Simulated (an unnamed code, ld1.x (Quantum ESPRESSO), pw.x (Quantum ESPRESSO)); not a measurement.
**Equation-of-state test of one TM potential (carbon)**

```json
{
  "Element": "carbon",
  "Generator": "ld1.x (Quantum ESPRESSO) 7.5",
  "Type": "norm-conserving Troullier–Martins (Kleinman–Bylander form)",
  "Functional": "PBEsol",
  "Relativity": "scalar-relativistic",
  "Frozen core": "[He]",
  "Valence charge": "4",
  "Reference configuration": "2s2 2p2",
  "Partial waves": "2s (bound): rc 1.20 bohr; 3d channel at 0.1 Ry: rc 3.05 bohr; 2p (bound): rc 2.85 bohr",
  "Local potential": "the p channel",
  "Core correction": "none"
}
```

Crystal test: sc C in pw.x 7.5, no spin, 18³ k-points, Fermi–Dirac smearing 0.01 Ry, cutoffs 110/440 Ry. The reference is all-electron LAPW (unnamed code) with the same functional, mesh and smearing; V0 and B0 come from Birch–Murnaghan fits to the pressures at five volumes. Errors are pseudo minus all-electron; Δ is the rms difference of the E(V) curves that follow from these fits, minima aligned, over ±6 % about the mean V0. Mesh and smearing are coarse, so the numbers serve the comparison and aren't converged zero-temperature values; the lattice is a test structure that the element need not adopt.

| V (Å³/atom) | P all-electron (GPa) | P pseudo (GPa) |
| --- | --- | --- |
| 5.045 | 33.61 | 212.61 |
| 5.177 | 22.19 | 195.09 |
| 5.310 | 11.95 | 179.44 |
| 5.443 | 2.74 | 165.24 |
| 5.575 | -5.50 | 152.19 |

All-electron: a0 = 1.764 Å (V0 = 5.49 Å³/atom), B0 = 347.6 GPa.

Pseudopotential: converged, but broken (pressure over 100 GPa off). The pressure does not cross zero within the volumes sampled, so no fit is given. The largest radius (3.05 bohr) exceeds half the bond length (1.65 bohr), so the spheres overlap, which is one possible source of error among others. Atomic configuration tests: 1 of 7 tests not solved or not reliable. A pressure error of this size marks a broken potential; the numbers have no physical meaning.

Question: At the middle volume, how do free energy and pressure move when the wave cutoff is lowered (ecutrho kept at four times it)?

Answer:

```
cutoff (Ry)  shift of F (meV/atom)  shift of P (GPa)
         50                  +34.1             -0.59
         66                  +22.3             -1.74
         88                   +3.6             -0.79
```

Input at the middle volume:

```
&control
  calculation='scf', prefix='x', pseudo_dir='./', outdir='./tmp', tstress=.true., disk_io='low'
/
&system
  ibrav=0, nat=1, ntyp=1, ecutwfc=110, ecutrho=440, nbnd=9,
  occupations='smearing', smearing='fd', degauss=0.01
/
&electrons
  conv_thr=1e-09, mixing_beta=0.4, electron_maxstep=70
/
ATOMIC_SPECIES
C 1.0 C.UPF
CELL_PARAMETERS angstrom
  1.74460926 0.00000000 0.00000000
  0.00000000 1.74460926 0.00000000
  0.00000000 0.00000000 1.74460926
ATOMIC_POSITIONS crystal
C 0.0000 0.0000 0.0000
K_POINTS automatic
18 18 18 0 0 0
```

```bash
pw.x < C.scf.in > C.scf.out
```

Lines of the output:

```
Message from routine setup:
     using ibrav=0 with symmetry is DISCOURAGED, use correct ibrav instead
     lattice parameter (alat)  =       3.2968  a.u.
     unit-cell volume          =      35.8337 (a.u.)^3
     number of electrons       =         4.00
     number of Kohn-Sham states=            9
     kinetic-energy cutoff     =     110.0000  Ry
     charge density cutoff     =     440.0000  Ry
     scf convergence threshold =      1.0E-09
     Exchange-correlation= PBESOL
     number of k points=   220  Fermi-Dirac smearing, width (Ry)=  0.0100
     iteration #  1     ecut=   110.00 Ry     beta= 0.40
     total energy              =     -10.74164577 Ry
     estimated scf accuracy    <       0.01055397 Ry
     iteration #  2     ecut=   110.00 Ry     beta= 0.40
     total energy              =     -10.74174210 Ry
     estimated scf accuracy    <       0.00361787 Ry
     iteration #  3     ecut=   110.00 Ry     beta= 0.40
     total energy              =     -10.74180156 Ry
     estimated scf accuracy    <       0.00001246 Ry
     iteration #  4     ecut=   110.00 Ry     beta= 0.40
     total energy              =     -10.74180210 Ry
     estimated scf accuracy    <       0.00000057 Ry
     iteration #  5     ecut=   110.00 Ry     beta= 0.40
     total energy              =     -10.74180212 Ry
     estimated scf accuracy    <          3.7E-09 Ry
     iteration #  6     ecut=   110.00 Ry     beta= 0.40
     the Fermi energy is    17.0434 ev
!    total energy              =     -10.74180212 Ry
     estimated scf accuracy    <          6.2E-10 Ry
     smearing contrib. (-TS)   =      -0.00152848 Ry
     The total energy is F=E-TS. E is the sum of the following terms:
     one-electron contribution =       6.15487503 Ry
     hartree contribution      =       0.30045016 Ry
     xc contribution           =      -3.42579306 Ry
     ewald contribution        =     -13.76980578 Ry
     convergence has been achieved in   6 iterations
          total   stress  (Ry/bohr**3)                   (kbar)     P=     1794.38
```

The run at the middle volume (220 k-points, 6 iterations) took about 12 s on one core of a shared host (Neoverse-V1, 32 threads, 247 GiB, load 45).
